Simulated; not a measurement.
# ThP (rocksalt): zero-pressure volume and bulk modulus with RPBE

Aim: take the cell of ThP (rocksalt) to zero pressure with RPBE, then fit an equation of state.

Program: an electronic-structure code. Level of theory: DFT RPBE, scalar-relativistic, plane waves, PAW. These are calculated values, not measurements.

22 further runs of the same task are left out: 22 set aside as unsound or not needed.

## Step 1: The starting structure

The structure is cubic, space group Fm-3m (No. 225). Conventional cell: a = 5.827 Å, b = 5.827 Å, c = 5.827 Å, α = 90.00°, β = 90.00°, γ = 90.00°. Th (site symmetry m-3m) has 6 P at 2.91 Å as nearest neighbours. P (site symmetry m-3m) has 6 Th at 2.91 Å as nearest neighbours.

As a file:

```cif
data_structure
_symmetry_space_group_name_H-M 'P 1'
_symmetry_Int_Tables_number 1
_cell_length_a 4.1203
_cell_length_b 4.1203
_cell_length_c 4.1203
_cell_angle_alpha 60.000
_cell_angle_beta 60.000
_cell_angle_gamma 60.000
_cell_volume 49.46
loop_
_atom_site_label
_atom_site_type_symbol
_atom_site_fract_x
_atom_site_fract_y
_atom_site_fract_z
_atom_site_occupancy
Th1 Th 0.50000 0.50000 0.50000 1
P1 P 0.00000 0.00000 0.00000 1
```

An earlier run on this cell at PBE gave 1.84 GPa at 24.731 Å³/atom (8×8×8 mesh), no gap.

## Step 2: At the given cell

File input.yaml:

```yaml
crystal:
  lattice:
    - [0.0, 2.9135002735, 2.9135002735]
    - [2.9135002735, 0.0, 2.9135002735]
    - [2.9135002735, 2.9135002735, 0.0]
  atoms:
    - { symbol: Th, position: [0.5, 0.5, 0.5] }
    - { symbol: P, position: [0.0, 0.0, 0.0] }
basis:
  ecutwfc: 420
  ecutrho_ratio: 4
kpoints:
  mp_grid: { grid: [8, 8, 8] }
hamiltonian:
  xc: rpbe
scf:
  occupations: { method: gaussian, width: 0.05 }
output:
  forces: true
  stress: true
  eigenvalues: true
```

Launch:

```console
$ dft run input.yaml --threads 4 --pin off --max-ram 6144MiB --backend cpu --events-out ev --progress --plain --runs-dir out
```

The program printed (excerpt; [...] marks lines left out):

```text
Warning: RAYON_NUM_THREADS=4 ignored (pool sized by the plan → 4); use --threads N
[...]
Pseudopotentials: kind: paw
Pseudopotential: Th, paw, valence charge 12, recommended cutoff 420 eV (normal), Th.paw
Pseudopotential: P, paw, valence charge 5, recommended cutoff 420 eV (normal), P.paw
Functional definition: RPBE
[...]
Crystal: 2 atoms, lattice volume = 49.462 Å³
Basis set: ecut = 420 eV, 941 PW (Γ), exchange–correlation on 60×60×60 points (8 copies of the dense FFT grid, shifted against one another)
Bands: 13, of which v1, the nominal top of the filled ones, is band 9 counted from 1 (8 counted from 0)
Symmetry: 48 space group operations
Space group: Fm-3m (ITA 225), of the structure as read, at distance tolerance 3.7e-5 Å
k-points: 29 of 512
[...]
SCF iter   1: F=—  HF=-14013.848362 eV  |F-HF|=—  |Δ(HF+E_count)|=         —  Δρ=2.26e-3  dr2=1.17e-3  ethr=1.77e-3  ⟨swp⟩=5.8  Hψ=2035  notcnv=0
[...]
SCF iter   6: F=-14013.848080 eV  HF=-14013.848080 eV  |F-HF|=2.49e-10  |Δ(HF+E_count)|=   9.18e-8  Δρ=2.22e-6  dr2=1.57e-9  ethr=5.88e-10  ⟨swp⟩=7.7  Hψ=1909  notcnv=0
[...]
SCF converged after 6 iterations
Free energy (F): -14013.848080 eV
[...]
E sigma→0 (E₀):  -14013.847214 eV
Entropy (-TS):   -0.001731 eV (-0.866 meV/atom)
Fermi energy:    13.244857 eV
[...]
--- Forces (eV/Å), atoms counted from 1 ---
  atom   1  Th     0.00000000    -0.00000000     0.00000000
  atom   2  P     -0.00000000     0.00000000    -0.00000000
[...]
--- Stress (GPa, compression-positive) ---
        3.520776      -0.000000      -0.000000
        0.000000       3.520776      -0.000000
       -0.000000      -0.000000       3.520776
  P = ⅓ Tr σ = 3.5208 GPa (35.208 kbar)
--- Band table (eV; the first three rows and the last of 29) ---
  k-point 0: bands = ["-26.2718", "-3.9815", "-3.9815", "-3.9815", "2.1813", "11.5724", "11.5724", "11.5724", "13.4506", "13.4506", "13.4506", "14.5072", "14.5579"]
[...]
```

It took 1.1 s on 4 threads of Arm Neoverse N1, shared host; peak memory 0.4 GiB.

Read off: volume 24.731 Å³/atom, pressure 3.52 GPa, no gap.

## Step 3: Stepping to 25.312 Å³/atom

input.yaml, as its differences from that of step 2:

```diff
@@ -2,5 +2,5 @@
   lattice:
-    - [0.0, 2.9135002735, 2.9135002735]
-    - [2.9135002735, 0.0, 2.9135002735]
-    - [2.9135002735, 2.9135002735, 0.0]
+    - [0.0, 2.9361192898, 2.9361192898]
+    - [2.9361192898, 0.0, 2.9361192898]
+    - [2.9361192898, 2.9361192898, 0.0]
   atoms:
```

Launch:

```console
$ dft run input.yaml --threads 4 --pin off --max-ram 6144MiB --backend cpu --events-out ev --progress --plain --runs-dir out
```

The program printed (excerpt; [...] marks lines left out):

```text
Warning: RAYON_NUM_THREADS=4 ignored (pool sized by the plan → 4); use --threads N
[...]
Pseudopotentials: kind: paw
Pseudopotential: Th, paw, valence charge 12, recommended cutoff 420 eV (normal), Th.paw
Pseudopotential: P, paw, valence charge 5, recommended cutoff 420 eV (normal), P.paw
Functional definition: RPBE
[...]
Crystal: 2 atoms, lattice volume = 50.623 Å³
Basis set: ecut = 420 eV, 965 PW (Γ), exchange–correlation on 60×60×60 points (8 copies of the dense FFT grid, shifted against one another)
Bands: 13, of which v1, the nominal top of the filled ones, is band 9 counted from 1 (8 counted from 0)
Symmetry: 48 space group operations
Space group: Fm-3m (ITA 225), of the structure as read, at distance tolerance 3.7e-5 Å
k-points: 29 of 512
[...]
SCF iter   1: F=—  HF=-14013.863917 eV  |F-HF|=—  |Δ(HF+E_count)|=         —  Δρ=2.21e-3  dr2=1.16e-3  ethr=1.77e-3  ⟨swp⟩=5.8  Hψ=2036  notcnv=0
[...]
SCF iter   6: F=-14013.863590 eV  HF=-14013.863590 eV  |F-HF|=4.00e-11  |Δ(HF+E_count)|=   8.95e-8  Δρ=1.58e-6  dr2=8.04e-10  ethr=5.88e-10  ⟨swp⟩=7.9  Hψ=1919  notcnv=0
[...]
SCF converged after 6 iterations
Free energy (F): -14013.863590 eV
[...]
E sigma→0 (E₀):  -14013.862742 eV
Entropy (-TS):   -0.001695 eV (-0.847 meV/atom)
Fermi energy:    12.926447 eV
[...]
--- Forces (eV/Å), atoms counted from 1 ---
  atom   1  Th     0.00000000     0.00000000     0.00000000
  atom   2  P     -0.00000000    -0.00000000     0.00000000
[...]
--- Stress (GPa, compression-positive) ---
        0.814688       0.000000       0.000000
        0.000000       0.814688       0.000000
        0.000000      -0.000000       0.814688
  P = ⅓ Tr σ = 0.8147 GPa (8.147 kbar)
--- Band table (eV; the first three rows and the last of 29) ---
  k-point 0: bands = ["-26.6988", "-4.4047", "-4.4047", "-4.4047", "1.9102", "11.2488", "11.2488", "11.2488", "13.1334", "13.1334", "13.1334", "14.1438", "14.2037"]
[...]
```

Run time: 1.1 s. Hardware: 4 threads of Arm Neoverse N1, shared host; peak memory 0.4 GiB.

Read off: volume 25.312 Å³/atom, pressure 0.81 GPa, a metal on this mesh.

## Step 4: Stepping to 25.502 Å³/atom

input.yaml, as its differences from that of step 3:

```diff
@@ -2,5 +2,5 @@
   lattice:
-    - [0.0, 2.9361192898, 2.9361192898]
-    - [2.9361192898, 0.0, 2.9361192898]
-    - [2.9361192898, 2.9361192898, 0.0]
+    - [0.0, 2.9434560915, 2.9434560915]
+    - [2.9434560915, 0.0, 2.9434560915]
+    - [2.9434560915, 2.9434560915, 0.0]
   atoms:
```

Launch:

```console
$ dft run input.yaml --threads 4 --pin off --max-ram 6144MiB --backend cpu --events-out ev --progress --plain --runs-dir out
```

The program printed (excerpt; [...] marks lines left out):

```text
Warning: RAYON_NUM_THREADS=4 ignored (pool sized by the plan → 4); use --threads N
[...]
Pseudopotentials: kind: paw
Pseudopotential: Th, paw, valence charge 12, recommended cutoff 420 eV (normal), Th.paw
Pseudopotential: P, paw, valence charge 5, recommended cutoff 420 eV (normal), P.paw
Functional definition: RPBE
[...]
Crystal: 2 atoms, lattice volume = 51.004 Å³
Basis set: ecut = 420 eV, 965 PW (Γ), exchange–correlation on 60×60×60 points (8 copies of the dense FFT grid, shifted against one another)
Bands: 13, of which v1, the nominal top of the filled ones, is band 9 counted from 1 (8 counted from 0)
Symmetry: 48 space group operations
Space group: Fm-3m (ITA 225), of the structure as read, at distance tolerance 3.7e-5 Å
k-points: 29 of 512
[...]
SCF iter   1: F=—  HF=-14013.864910 eV  |F-HF|=—  |Δ(HF+E_count)|=         —  Δρ=2.20e-3  dr2=1.16e-3  ethr=1.77e-3  ⟨swp⟩=5.8  Hψ=2034  notcnv=0
[...]
SCF iter   6: F=-14013.864546 eV  HF=-14013.864546 eV  |F-HF|=6.37e-11  |Δ(HF+E_count)|=   9.20e-8  Δρ=1.52e-6  dr2=9.41e-10  ethr=5.88e-10  ⟨swp⟩=7.5  Hψ=1874  notcnv=0
[...]
SCF converged after 6 iterations
Free energy (F): -14013.864546 eV
[...]
E sigma→0 (E₀):  -14013.863703 eV
Entropy (-TS):   -0.001686 eV (-0.843 meV/atom)
Fermi energy:    12.824838 eV
[...]
--- Forces (eV/Å), atoms counted from 1 ---
  atom   1  Th     0.00000000     0.00000000     0.00000000
  atom   2  P     -0.00000000    -0.00000000    -0.00000000
[...]
--- Stress (GPa, compression-positive) ---
       -0.003453       0.000000      -0.000000
       -0.000000      -0.003453       0.000000
        0.000000       0.000000      -0.003453
  P = ⅓ Tr σ = -0.0035 GPa (-0.035 kbar)
--- Band table (eV; the first three rows and the last of 29) ---
  k-point 0: bands = ["-26.8351", "-4.5398", "-4.5398", "-4.5398", "1.8243", "11.1458", "11.1458", "11.1458", "13.0321", "13.0321", "13.0321", "14.0275", "14.0907"]
[...]
```

Run time: 1.1 s. Hardware: 4 threads of Arm Neoverse N1, shared host; peak memory 0.4 GiB.

Read off: volume 25.502 Å³/atom, pressure 0.00 GPa, metallic.

## Step 5: Volume × 0.98 of the new zero

input.yaml, as its differences from that of step 4:

```diff
@@ -2,5 +2,5 @@
   lattice:
-    - [0.0, 2.9434560915, 2.9434560915]
-    - [2.9434560915, 0.0, 2.9434560915]
-    - [2.9434560915, 2.9434560915, 0.0]
+    - [0.0, 2.9237007574, 2.9237007574]
+    - [2.9237007574, 0.0, 2.9237007574]
+    - [2.9237007574, 2.9237007574, 0.0]
   atoms:
```

Launch:

```console
$ dft run input.yaml --threads 4 --pin off --max-ram 6144MiB --backend cpu --events-out ev --progress --plain --runs-dir out
```

The program printed (excerpt; [...] marks lines left out):

```text
Warning: RAYON_NUM_THREADS=4 ignored (pool sized by the plan → 4); use --threads N
[...]
Pseudopotentials: kind: paw
Pseudopotential: Th, paw, valence charge 12, recommended cutoff 420 eV (normal), Th.paw
Pseudopotential: P, paw, valence charge 5, recommended cutoff 420 eV (normal), P.paw
Functional definition: RPBE
[...]
Crystal: 2 atoms, lattice volume = 49.984 Å³
Basis set: ecut = 420 eV, 941 PW (Γ), exchange–correlation on 60×60×60 points (8 copies of the dense FFT grid, shifted against one another)
Bands: 13, of which v1, the nominal top of the filled ones, is band 9 counted from 1 (8 counted from 0)
Symmetry: 48 space group operations
Space group: Fm-3m (ITA 225), of the structure as read, at distance tolerance 3.7e-5 Å
k-points: 29 of 512
[...]
SCF iter   1: F=—  HF=-14013.857913 eV  |F-HF|=—  |Δ(HF+E_count)|=         —  Δρ=2.25e-3  dr2=1.16e-3  ethr=1.77e-3  ⟨swp⟩=5.7  Hψ=2047  notcnv=0
[...]
SCF iter   6: F=-14013.857478 eV  HF=-14013.857478 eV  |F-HF|=3.09e-10  |Δ(HF+E_count)|=   9.25e-8  Δρ=1.73e-6  dr2=9.91e-10  ethr=5.88e-10  ⟨swp⟩=8.0  Hψ=1940  notcnv=0
[...]
SCF converged after 6 iterations
Free energy (F): -14013.857478 eV
[...]
E sigma→0 (E₀):  -14013.856622 eV
Entropy (-TS):   -0.001713 eV (-0.856 meV/atom)
Fermi energy:    13.100287 eV
[...]
--- Forces (eV/Å), atoms counted from 1 ---
  atom   1  Th     0.00000000     0.00000000    -0.00000000
  atom   2  P     -0.00000000     0.00000000    -0.00000000
[...]
--- Stress (GPa, compression-positive) ---
        2.265100       0.000000       0.000000
        0.000000       2.265100       0.000000
       -0.000000      -0.000000       2.265100
  P = ⅓ Tr σ = 2.2651 GPa (22.651 kbar)
--- Band table (eV; the first three rows and the last of 29) ---
  k-point 0: bands = ["-26.4655", "-4.1736", "-4.1736", "-4.1736", "2.0579", "11.4253", "11.4253", "11.4253", "13.3066", "13.3066", "13.3066", "14.3424", "14.3971"]
[...]
```

Run time: 1.1 s. Hardware: 4 threads of Arm Neoverse N1, shared host; peak memory 0.4 GiB.

Result: volume 24.992 Å³/atom, pressure 2.27 GPa, metallic.

## Step 6: Volume × 1.02 of the new zero

input.yaml, as its differences from that of step 5:

```diff
@@ -2,5 +2,5 @@
   lattice:
-    - [0.0, 2.9237007574, 2.9237007574]
-    - [2.9237007574, 0.0, 2.9237007574]
-    - [2.9237007574, 2.9237007574, 0.0]
+    - [0.0, 2.9629497463, 2.9629497463]
+    - [2.9629497463, 0.0, 2.9629497463]
+    - [2.9629497463, 2.9629497463, 0.0]
   atoms:
```

Launch:

```console
$ dft run input.yaml --threads 4 --pin off --max-ram 6144MiB --backend cpu --events-out ev --progress --plain --runs-dir out
```

The program printed (excerpt; [...] marks lines left out):

```text
Warning: RAYON_NUM_THREADS=4 ignored (pool sized by the plan → 4); use --threads N
[...]
Pseudopotentials: kind: paw
Pseudopotential: Th, paw, valence charge 12, recommended cutoff 420 eV (normal), Th.paw
Pseudopotential: P, paw, valence charge 5, recommended cutoff 420 eV (normal), P.paw
Functional definition: RPBE
[...]
Crystal: 2 atoms, lattice volume = 52.024 Å³
Basis set: ecut = 420 eV, 965 PW (Γ), exchange–correlation on 60×60×60 points (8 copies of the dense FFT grid, shifted against one another)
Bands: 13, of which v1, the nominal top of the filled ones, is band 9 counted from 1 (8 counted from 0)
Symmetry: 48 space group operations
Space group: Fm-3m (ITA 225), of the structure as read, at distance tolerance 3.7e-5 Å
k-points: 29 of 512
[...]
SCF iter   1: F=—  HF=-14013.858189 eV  |F-HF|=—  |Δ(HF+E_count)|=         —  Δρ=2.17e-3  dr2=1.22e-3  ethr=1.77e-3  ⟨swp⟩=5.7  Hψ=2023  notcnv=0
[...]
SCF iter   6: F=-14013.857907 eV  HF=-14013.857907 eV  |F-HF|=2.39e-9  |Δ(HF+E_count)|=   7.47e-8  Δρ=2.63e-6  dr2=4.18e-9  ethr=5.88e-10  ⟨swp⟩=8.0  Hψ=1888  notcnv=0
[...]
SCF converged after 6 iterations
Free energy (F): -14013.857907 eV
[...]
E sigma→0 (E₀):  -14013.857071 eV
Entropy (-TS):   -0.001671 eV (-0.835 meV/atom)
Fermi energy:    12.558669 eV
[...]
--- Forces (eV/Å), atoms counted from 1 ---
  atom   1  Th     0.00000000    -0.00000000     0.00000000
  atom   2  P     -0.00000000     0.00000000    -0.00000000
[...]
--- Stress (GPa, compression-positive) ---
       -2.043395      -0.000000      -0.000000
       -0.000000      -2.043395      -0.000000
        0.000000       0.000000      -2.043395
  P = ⅓ Tr σ = -2.0434 GPa (-20.434 kbar)
--- Band table (eV; the first three rows and the last of 29) ---
  k-point 0: bands = ["-27.1925", "-4.8936", "-4.8936", "-4.8936", "1.6004", "10.8766", "10.8766", "10.8766", "12.7668", "12.7668", "12.7668", "13.7221", "13.7949"]
[...]
```

Run time: 1.1 s. Hardware: 4 threads of Arm Neoverse N1, shared host; peak memory 0.4 GiB.

Result: volume 26.012 Å³/atom, pressure -2.04 GPa, no gap.

## Step 7: Volume × 0.96 of the new zero

input.yaml, as its differences from that of step 6:

```diff
@@ -2,5 +2,5 @@
   lattice:
-    - [0.0, 2.9629497463, 2.9629497463]
-    - [2.9629497463, 0.0, 2.9629497463]
-    - [2.9629497463, 2.9629497463, 0.0]
+    - [0.0, 2.9036747812, 2.9036747812]
+    - [2.9036747812, 0.0, 2.9036747812]
+    - [2.9036747812, 2.9036747812, 0.0]
   atoms:
```

Launch:

```console
$ dft run input.yaml --threads 4 --pin off --max-ram 6144MiB --backend cpu --events-out ev --progress --plain --runs-dir out
```

The program printed (excerpt; [...] marks lines left out):

```text
Warning: RAYON_NUM_THREADS=4 ignored (pool sized by the plan → 4); use --threads N
[...]
Pseudopotentials: kind: paw
Pseudopotential: Th, paw, valence charge 12, recommended cutoff 420 eV (normal), Th.paw
Pseudopotential: P, paw, valence charge 5, recommended cutoff 420 eV (normal), P.paw
Functional definition: RPBE
[...]
Crystal: 2 atoms, lattice volume = 48.964 Å³
Basis set: ecut = 420 eV, 941 PW (Γ), exchange–correlation on 60×60×60 points (8 copies of the dense FFT grid, shifted against one another)
Bands: 13, of which v1, the nominal top of the filled ones, is band 9 counted from 1 (8 counted from 0)
Symmetry: 48 space group operations
Space group: Fm-3m (ITA 225), of the structure as read, at distance tolerance 3.7e-5 Å
k-points: 29 of 512
[...]
SCF iter   1: F=—  HF=-14013.835568 eV  |F-HF|=—  |Δ(HF+E_count)|=         —  Δρ=2.29e-3  dr2=1.19e-3  ethr=1.77e-3  ⟨swp⟩=5.8  Hψ=2028  notcnv=0
[...]
SCF iter   6: F=-14013.835166 eV  HF=-14013.835166 eV  |F-HF|=1.76e-10  |Δ(HF+E_count)|=   8.54e-8  Δρ=2.09e-6  dr2=1.50e-9  ethr=5.88e-10  ⟨swp⟩=8.0  Hψ=1940  notcnv=0
[...]
SCF converged after 6 iterations
Free energy (F): -14013.835166 eV
[...]
E sigma→0 (E₀):  -14013.834290 eV
Entropy (-TS):   -0.001752 eV (-0.876 meV/atom)
Fermi energy:    13.385644 eV
[...]
--- Forces (eV/Å), atoms counted from 1 ---
  atom   1  Th     0.00000000    -0.00000000     0.00000000
  atom   2  P     -0.00000000    -0.00000000    -0.00000000
[...]
--- Stress (GPa, compression-positive) ---
        4.787117      -0.000000       0.000000
        0.000000       4.787117      -0.000000
       -0.000000      -0.000000       4.787117
  P = ⅓ Tr σ = 4.7871 GPa (47.871 kbar)
--- Band table (eV; the first three rows and the last of 29) ---
  k-point 0: bands = ["-26.0832", "-3.7944", "-3.7944", "-3.7944", "2.3021", "11.7159", "11.7159", "11.7159", "13.5908", "13.5908", "13.5908", "14.6672", "14.7146"]
[...]
```

It took 1.1 s on 4 threads of Arm Neoverse N1, shared host; peak memory 0.4 GiB.

In short: volume 24.482 Å³/atom, pressure 4.79 GPa, a metal on this mesh.

## Step 8: Volume × 1.04 of the new zero

input.yaml, as its differences from that of step 7:

```diff
@@ -2,5 +2,5 @@
   lattice:
-    - [0.0, 2.9036747812, 2.9036747812]
-    - [2.9036747812, 0.0, 2.9036747812]
-    - [2.9036747812, 2.9036747812, 0.0]
+    - [0.0, 2.9821902188, 2.9821902188]
+    - [2.9821902188, 0.0, 2.9821902188]
+    - [2.9821902188, 2.9821902188, 0.0]
   atoms:
```

Launch:

```console
$ dft run input.yaml --threads 4 --pin off --max-ram 6144MiB --backend cpu --events-out ev --progress --plain --runs-dir out
```

The program printed (excerpt; [...] marks lines left out):

```text
Warning: RAYON_NUM_THREADS=4 ignored (pool sized by the plan → 4); use --threads N
[...]
Pseudopotentials: kind: paw
Pseudopotential: Th, paw, valence charge 12, recommended cutoff 420 eV (normal), Th.paw
Pseudopotential: P, paw, valence charge 5, recommended cutoff 420 eV (normal), P.paw
Functional definition: RPBE
[...]
Crystal: 2 atoms, lattice volume = 53.044 Å³
Basis set: ecut = 420 eV, 1037 PW (Γ), exchange–correlation on 60×60×60 points (8 copies of the dense FFT grid, shifted against one another)
Bands: 13, of which v1, the nominal top of the filled ones, is band 9 counted from 1 (8 counted from 0)
Symmetry: 48 space group operations
Space group: Fm-3m (ITA 225), of the structure as read, at distance tolerance 3.8e-5 Å
k-points: 29 of 512
[...]
SCF iter   1: F=—  HF=-14013.839295 eV  |F-HF|=—  |Δ(HF+E_count)|=         —  Δρ=2.18e-3  dr2=1.34e-3  ethr=1.77e-3  ⟨swp⟩=5.6  Hψ=2024  notcnv=0
[...]
SCF iter   6: F=-14013.838960 eV  HF=-14013.838960 eV  |F-HF|=3.26e-9  |Δ(HF+E_count)|=   1.00e-7  Δρ=2.61e-6  dr2=4.91e-9  ethr=5.85e-10  ⟨swp⟩=5.6  Hψ=2056  notcnv=0
[...]
SCF converged after 6 iterations
Free energy (F): -14013.838960 eV
[...]
E sigma→0 (E₀):  -14013.838127 eV
Entropy (-TS):   -0.001666 eV (-0.833 meV/atom)
Fermi energy:    12.301202 eV
[...]
--- Forces (eV/Å), atoms counted from 1 ---
  atom   1  Th     0.00000000    -0.00000000    -0.00000000
  atom   2  P     -0.00000000     0.00000000     0.00000000
[...]
--- Stress (GPa, compression-positive) ---
       -3.877173      -0.000000      -0.000000
       -0.000000      -3.877173       0.000000
       -0.000000       0.000000      -3.877173
  P = ⅓ Tr σ = -3.8772 GPa (-38.772 kbar)
--- Band table (eV; the first three rows and the last of 29) ---
  k-point 0: bands = ["-27.5382", "-5.2357", "-5.2357", "-5.2357", "1.3856", "10.6171", "10.6171", "10.6171", "12.5102", "12.5102", "12.5102", "13.4257", "13.5091"]
[...]
```

It took 1.1 s on 4 threads of Arm Neoverse N1, shared host; peak memory 0.41 GiB.

In short: volume 26.522 Å³/atom, pressure -3.88 GPa, metallic.

## Step 9: Energy and pressure against volume

Energies have the smearing extrapolated to zero and count from the lowest point.

```
volume (Å³/atom)  energy (meV/atom)  pressure (GPa)
          24.482              14.71            4.79
          24.992               3.54            2.27
          25.502               0.00            0.00
          26.012               3.32           -2.04
          26.522              12.79           -3.88
```

volume (Å³/atom), energy (meV/atom) and a bar:
```
    24.48       14.7 ##############################
    24.99        3.5 #######
    25.50        0.0 
    26.01        3.3 #######
    26.52       12.8 ##########################
```

## Step 10: Results

| quantity | value |
| --- | --- |
| V0 | 25.501 Å³/atom |
| B0 | 108 GPa |
| gap on the mesh | none (metal) |
| time in all | 7.5 s |

What this shows: RPBE puts the minimum at 25.50 Å³/atom, +3.1 % from the cell given, which stood at 1.8 GPa under PBE, with a bulk modulus of 108 GPa. The PAW datasets were made for PBE. Spin–orbit coupling is left out, though the cell holds Th; in elements this heavy it can shift levels and gaps by tenths of an eV.
